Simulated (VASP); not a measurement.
**ScAlN₂ in VASP 6.6.1, single-point calculation**

INCAR

```
LASPH = .TRUE.
EDIFF = 1E-7
SIGMA = 0.01
NBANDS = 20
ISMEAR = 0
IBRION = -1
NSW = 0
LCHARG = .FALSE.
ISIF = 2
GGA = PS
NELM = 53
LREAL = .FALSE.
ADDGRID = .TRUE.
LWAVE = .FALSE.
PREC = Accurate
ENCUT = 520
ISYM = 3
```

KPOINTS

```
KPOINTS created by Atomic Simulation Environment
0
Gamma
12 12 6
0 0 0
```

POSCAR

```
Al Sc N
 1.0000000000000000
     3.3222976033129403    0.0000000000287195    0.0000000000000000
    -1.6611488016813416    2.8771941233868019    0.0000000000000000
     0.0000000000000000    0.0000000000000000    5.1666431348404078
 Al  Sc  N
   1   1   2
Cartesian
 -0.0000000000165811  1.9181294156007747 -0.0051965539837872
  1.6611488016481792  0.9590647078147471  2.5094370649767992
 -0.0000000000165811  1.9181294156007747  1.8706353805453531
  1.6611488016481792  0.9590647078147471  4.6667495944323489
```

The recommended PBE PAW datasets give the neutral cell 24 valence electrons.

Command

```
mpirun -np 1 vasp_std
```

Predict the outcome of this run.

VASP stopped with an error.

OSZICAR

```
N       E                     dE             d eps       ncg     rms          rms(c)
DAV:   1     0.247340973807E+03    0.24734E+03   -0.12043E+04  4000   0.122E+03
DAV:   2    -0.127010340037E+02   -0.26004E+03   -0.25173E+03  4156   0.380E+02
DAV:   3    -0.403239315748E+02   -0.27623E+02   -0.26806E+02  5920   0.119E+02
DAV:   4    -0.411376463363E+02   -0.81371E+00   -0.81172E+00  6064   0.225E+01
DAV:   5    -0.411473724746E+02   -0.97261E-02   -0.97235E-02  4996   0.216E+00
```

Standard output (part)

```
POSCAR found type information on POSCAR AlScN
 POSCAR found :  3 types and       4 ions
 LDA part: xc-table for (Slater+PW92), standard interpolation
 POSCAR, INCAR and KPOINTS ok, starting setup
 WAVECAR not read
 entering main loop
|                     _     ____    _    _    _____     _                     |
|                    | |   | |_) | | |  | | | |  __    | |                    |
|                    |_|   |  _ <  | |  | | | | |_ |   |_|                    |
|                     _    | |_) | | |__| | | |__| |    _                     |
|     internal error in CHECK_FULL_KPOINTS: KPOINTS_FULL not properly         |
|     initialised                                                             |
|     If you are not a developer, you should not encounter this problem.      |
|     Please submit a bug report.                                             |
```

Run time: the VASP run behind this (4 atoms in its input) lasted 36 s of wall time on one MPI rank of Intel Xeon Platinum 8488C. The host was shared with other jobs, which can slow a run.
